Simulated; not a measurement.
This run works on a proposed trial structure, not on a known crystal.

Input and command of a plane-wave DFT calculation:

```yaml
crystal:
  lattice:
    - [4.8456862277, 0.0, -0.1931995258]
    - [0.0, 6.4032938407, 0.0]
    - [-1.5769242082, 0.0, 6.9954282223]
  atoms:
    - { symbol: Si, position: [0.0, 0.7367069561, 0.0] }
    - { symbol: Si, position: [0.0, 0.2632930439, 0.0] }
    - { symbol: Sb, position: [0.7250612162, 0.0, 0.1770939964] }
    - { symbol: Sb, position: [0.2749387838, 0.0, 0.8229060036] }
    - { symbol: Se, position: [0.7123347928, 0.5, 0.7841943758] }
    - { symbol: Se, position: [0.2876652072, 0.5, 0.2158056242] }
basis:
  ecutwfc: 420
kpoints:
  mp_grid: { grid: [6, 4, 4] }
hamiltonian:
  xc: pbe
scf:
  occupations: { method: gaussian, width: 0.02 }
output:
  forces: true
  stress: true
  eigenvalues: true
relax:
  adjacent_minimum: "off"
  f_tol: 0.01
  max_steps: 30
  cell: { stress_tol: 0.1, fix: [volume] }
```

```bash
dft run input.yaml --threads 1 --pin off --max-ram 2560MiB --backend cpu --events-out ev --progress --plain --runs-dir out
```

Processor: AMD EPYC 9R45 96-Core Processor (Zen 5), 1 thread, on a host shared with other jobs.

How long does it run, and how much memory does it take?

About 69 s, peak memory 0.67 GiB. It solves 42 bands at 42 k points (after reduction by symmetry) with about 4209 plane waves, in 54 SCF iterations over 8 ionic steps.
